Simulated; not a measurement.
**A strain series on CsI (rocksalt): uniaxial along x, other directions held**

Rocksalt CsI, relaxed with r2SCAN, then strained (uniaxial along x, other directions held; changes of length per length, axes as in the cell below) with the atoms relaxed again within the symmetry that is left. Space group Fm-3m (No. 225), cubic; conventional cell a = 7.786 Å, 59.01 Å³ an atom. Cs is surrounded by 6 I at 3.89 Å; I is surrounded by 6 Cs at 3.89 Å. No spin polarisation and no zero-point or thermal motion; the cell was built from a prototype and may be hypothetical.

```xyz
2
Lattice="0.0000 3.8932 3.8932 3.8932 0.0000 3.8932 3.8932 3.8932 0.0000" Properties=species:S:1:pos:R:3 pbc="T T T"
Cs    0.0000    0.0000    0.0000
I     3.8932    3.8932    3.8932
```

Gaps are the least over each mesh (PBE 6×6×6, r2SCAN 6×6×6, HSE06 4×4×4 when unstrained) and the special points, which keep their unstrained names; stress is the change from the unstrained cell, compression positive.

```csv
strain (%),"gap, PBE (eV)","gap, r2SCAN (eV)","gap, HSE06 (eV)","edges, HSE06","stress along the strain, r2SCAN (GPa)","energy rise, r2SCAN (meV/atom)"
0.0,3.925,4.477,4.886,Γ,0.00,0.0
+1.79,3.881,4.431,4.839,Γ,-0.38,1.3
+4.12,3.825,4.373,4.780,Γ,-0.73,6.1
+5.81,3.788,4.334,4.739,Γ,-0.91,11.1
```

Spin-orbit coupling is left out, which matters wherever the heavy atoms make up the band edges.

The meshes of the hybrids are coarse, so their gaps aren't converged to the digits shown.

Timing: 15 timed runs behind this (inputs of 2 atoms) needed 1.2 to 90 s of wall time each (median 4 s), on 2 to 4 threads (processor not recorded). Of these: PBE single point (3 runs), 1.2 to 3.1 s each on 4 threads; PBE relaxation, 3 s on 2 threads; r2SCAN single point (4 runs), 2.8 to 7 s each on 2 to 4 threads; HSE06 single point (4 runs), 27 to 90 s each on 2 to 4 threads. The times give a sense of scale, and aren't a controlled comparison. The program was a development build.
